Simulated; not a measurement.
The numbers come from plane-wave PAW DFT: HSE06, spin-orbit coupling, 420 eV, 3×3×3 Γ-centred k points, fermi-dirac occupations (width 0.1 eV). Nothing was relaxed.

Computed maps in the lattice plane spanned by b (left to right, 4.27 Å, 13 points from zero) and c (bottom to top, 3.48 Å, 11 points from zero), 90° apart, at height 0.000 along a. The fields are smooth PAW ones with compensation charges, not the true ones near nuclei.

Valence density. Digits on a logarithmic scale: 0 up to 0.03 e/Å³, each further digit a factor of 1.6, 9 from 1.3 e/Å³ up:
```
9997544445799
9986555555689
8765567765567
5555689986555
4445799997544
4445799997544
5555689986555
8765567765567
9986555555689
9997544445799
9998543345899
```

ELF less spin currents. Ten even steps from '0' (0.00) to '9' (0.79):
```
8764322223467
7653321123356
5433222222334
3332210012233
2221200002122
2221200002122
3332210012233
5433222222334
7653321123356
8764322223467
9864322223468
```

The cell is ZnAu. Which atoms lie within 0.2 Å of this plane, and where (fractions of b and c)?

Zn at (0.50, 0.50), Au at (0.00, 0.00). The whole cell:
```
CELL_PARAMETERS angstrom
4.26635 0.00000 0.00000
0.00000 4.26635 0.00000
0.00000 0.00000 3.48176
ATOMIC_POSITIONS crystal
Zn 0.00000 0.50000 0.50000
Zn 0.50000 0.00000 0.50000
Au 0.00000 0.00000 0.00000
Au 0.50000 0.50000 0.00000
```

The state carries no moments; the state need not be the lowest.

Origin: a known structure type with other elements, at an estimated volume, so it need not be a known compound. Caveats: hybrid functional on a coarse k mesh.

Timing: the run behind this (4 atoms in its input) took 90 s of wall time on 2 threads (processor not recorded). The program was a development build.
